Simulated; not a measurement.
All numbers below come from DFT PBE, scalar-relativistic, plane waves, PAW. Settings: cutoff 420 eV, Γ-centred meshes spaced at most about 0.3 Å⁻¹, and about 0.25 Å⁻¹ or finer for metals (2π included), Gaussian smearing. No spin polarisation.

Temperature and zero-point effects are left out.

Compare these two cells of Hf2Ge3, each relaxed at this level.

A. Space group P6_3/mmc (No. 194), hexagonal, a = 3.805 Å, c = 16.067 Å. Hf has 6 Ge at 2.74–2.80 Å, 1 Ge at 3.03 Å and 1 Hf at 3.27 Å; Ge on a site of symmetry 3m has 3 Ge at 2.55 Å, 3 Hf at 2.80 Å and 1 Hf at 3.03 Å; Ge on a site of symmetry -6m2 has 6 Hf at 2.74 Å.

B. Space group Pmmm (No. 47), orthorhombic, a = 3.710 Å, b = 3.836 Å, c = 6.645 Å. Around Hf on its first site lie 8 Ge at 2.94 Å; Hf on its second site is surrounded by 4 Ge at 2.67 Å and 4 Ge at 2.83 Å; Ge on a site of symmetry mm2 is surrounded by 1 Ge at 2.47 Å, 2 Ge at 2.79 Å and 6 Hf at 2.83–2.94 Å; around Ge on a site of symmetry mmm lie 4 Hf at 2.67 Å and 4 Ge at 2.79 Å.

Question: Which is lower in energy, and by how much?

Answer: A is lower, by 27 meV/atom. A has space group P6_3/mmc (No. 194), 20.1 Å³/atom and no gap on its mesh; B has space group Pmmm (No. 47), 18.9 Å³/atom and no gap. Counting Ge atoms around Hf (those within 1.25 times the shortest such distance or 1.15 times the sum of covalent radii, 1.27 where that leaves under three), A has Hf 7 and B has Hf 8. A holds Ge–Ge nets (shortest 2.55 Å); B holds Ge–Ge pairs (shortest 2.47 Å). The lower one is the more open, so pressure narrows the difference. Both come from invented guesses. The lowest form computed isn't among them: it has space group Pmmn (No. 59), 18.3 Å³/atom and lies 169 meV/atom below the best shown.

The k mesh leaves some 4 meV/atom of noise in the energy of each metallic cell. These runs have no spin–orbit coupling, which can matter for Hf. Cells relaxed within their symmetry can be saddle points. Some structure types and database cells were kept out of the candidates from the start, so a known form may be missing.
